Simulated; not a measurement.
Computed with an electronic-structure code, DFT PBE, scalar-relativistic, plane waves, PAW. All cells share a 420 eV cutoff and Γ-centred k meshes spaced about 0.3 Å⁻¹ or finer (0.25 for metals, 2π included). No spin polarisation.

This relaxed ZrGa2SiTe2 cell comes from a structure search over trial cells.

```cif
data_structure
_symmetry_space_group_name_H-M 'P 1'
_symmetry_Int_Tables_number 1
_cell_length_a 4.0100
_cell_length_b 4.0100
_cell_length_c 11.4687
_cell_angle_alpha 90.000
_cell_angle_beta 90.000
_cell_angle_gamma 120.000
_cell_volume 159.71
loop_
_atom_site_label
_atom_site_type_symbol
_atom_site_fract_x
_atom_site_fract_y
_atom_site_fract_z
_atom_site_occupancy
Zr1 Zr 0.00000 0.00000 0.00000 1
Ga1 Ga 0.66667 0.33333 0.59637 1
Ga2 Ga 0.33333 0.66667 0.40363 1
Si1 Si 0.00000 0.00000 0.50000 1
Te1 Te 0.66667 0.33333 0.84520 1
Te2 Te 0.33333 0.66667 0.15480 1
```

Problem. Is it a true minimum?

Solution. As far as tested, yes. The phonons on a 2×2×1 q mesh of the computed 6-atom cell show no imaginary mode. (Phonon run: 12×12×4 k mesh, Gaussian smearing of 0.10 eV.) After random moves of the atoms it relaxes back. The optical modes at Γ run from 27 to 261 cm⁻¹, and the highest mode on the mesh lies at 288 cm⁻¹. Zr has 6 Te at 2.92 Å; Ga is surrounded by 3 Si at 2.57 Å, 1 Te at 2.85 Å and 3 Ga at 3.20 Å; Si is surrounded by 6 Ga at 2.57 Å; Te has 1 Ga at 2.85 Å and 3 Zr at 2.92 Å.

Spin–orbit coupling, which can matter for Te, is left out. Phonons of metals hang on the k mesh and the smearing.

Wall-clock times, where recorded: PBE cell relaxation (6 atoms), 2.5 min on one thread; PBE phonon run, 16 min on 3 threads. They ran on Arm Neoverse V1. Launch command of the longer: `dft run input.yaml --threads 3 --pin off --max-ram 7680MiB --backend cpu --events-out ev --progress --plain --runs-dir out`. Each time covers all that its run computed. The hosts were shared, so the times are rough. The program was a development build.
